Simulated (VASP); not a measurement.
# BN: band structure

BN, P6_3/mmc (no. 194), 4 atoms in the cell. SCAN; PAW potentials N, B (PBE set).

What the run is for: bands; k points a path segment: 32; Route: KPOINTS_OPT.

## Input

INCAR:
```
SYSTEM = BN
METAGGA = SCAN ; ISMEAR = 0
SIGMA = 0.03 ; LWAVE = .False.
LCHARG = .False. ; NBANDS = 32
PREC = Accurate ; LASPH = .True.
LREAL = .False. ; ALGO = Normal
EDIFF = 1E-7 ; NELM = 120
GGA_COMPAT = .False. ; ENCUT = 640
EFERMI = MIDGAP ; LMIXTAU = .True.
```

KPOINTS:
```
Automatic mesh
0
Gamma
  16 16 5
  0 0 0
```

KPOINTS_OPT:
```
path GMKGALHA,LM,KH
32
line-mode
reciprocal
 0.0000000000  0.0000000000  0.0000000000  G
 0.5000000000  0.0000000000  0.0000000000  M

 0.5000000000  0.0000000000  0.0000000000  M
 0.3333333333  0.3333333333  0.0000000000  K

 0.3333333333  0.3333333333  0.0000000000  K
 0.0000000000  0.0000000000  0.0000000000  G

 0.0000000000  0.0000000000  0.0000000000  G
 0.0000000000  0.0000000000  0.5000000000  A

 0.0000000000  0.0000000000  0.5000000000  A
 0.5000000000  0.0000000000  0.5000000000  L

 0.5000000000  0.0000000000  0.5000000000  L
 0.3333333333  0.3333333333  0.5000000000  H

 0.3333333333  0.3333333333  0.5000000000  H
 0.0000000000  0.0000000000  0.5000000000  A

 0.5000000000  0.0000000000  0.5000000000  L
 0.5000000000  0.0000000000  0.0000000000  M

 0.3333333333  0.3333333333  0.0000000000  K
 0.3333333333  0.3333333333  0.5000000000  H
```

POSCAR:
```
BN
1.0
    2.4982400000      0.0000000000      0.0000000000
   -1.2491200000      2.1635393048      0.0000000000
    0.0000000000      0.0000000000      6.6357000000
N B
2 2
Direct
    0.6666666667      0.3333333333      0.2500000000
    0.3333333333      0.6666666667      0.7500000000
    0.6666666667      0.3333333333      0.7500000000
    0.3333333333      0.6666666667      0.2500000000
```

Commands:
```
cat potpaw_PBE.64/N/POTCAR potpaw_PBE.64/B/POTCAR > POTCAR
mpirun -np 1 vasp_std > vasp.out
```

## Result

- Gap on the path (eV): 4.746
- Direct gap on the path (eV): 5.234
- Smallest gap over path and mesh (eV): 4.746
- Fermi level (eV): 4.430

Limits: SCAN gaps are mostly well below measured ones.

VASP 6.6.1 took 688 s on 1 core (Intel Xeon 6975P-C (Granite Rapids)), a shared host.
